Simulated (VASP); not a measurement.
LuTe, 4 atoms in the cell. The structure is cubic, space group Pm-3m (No. 221). Conventional cell: a = 3.661 Å, b = 3.661 Å, c = 3.661 Å, α = 90.00°, β = 90.00°, γ = 90.00°. Lu (site symmetry m-3m) is surrounded by 8 Te at 3.17 Å. Te (site symmetry m-3m) has 8 Lu at 3.17 Å as nearest neighbours. The cell comes from a database or a generator and needn't be the stable form of this composition.

- Program: VASP 6.6.1
- Task: single point
- Functional: PBEsol
- Potentials or basis: VASP PAW PBE potentials, release 64 (Lu, Te)
- Cutoff: 520 eV
- k mesh: 6 × 6 × 6
- Occupations: gaussian, width 0.05 eV
- Spin: no spin polarisation
- Dipole correction: no
- Further INCAR settings: ALGO = Normal; EDIFF = 1e-06; NBANDS = 39

Potentials or basis: VASP PAW PBE potentials, release 64 (Lu, Te).

Run with:

```bash
$ cat potpaw_PBE.64/Lu/POTCAR potpaw_PBE.64/Te/POTCAR > POTCAR
$ mpirun -np 1 vasp_std > vasp.out
```

Hardware: 1 thread of Intel(R) Xeon(R) Platinum 8259CL CPU @ 2.50GHz (Skylake/Cascade Lake), on a shared host.

Estimate the wall time of this run.

Wall time 2.8 min on 1 thread of Intel(R) Xeon(R) Platinum 8259CL CPU @ 2.50GHz (Skylake/Cascade Lake), with other jobs on the host, peak memory 0.29 GiB. Counts: scf iterations 13, k points 40.
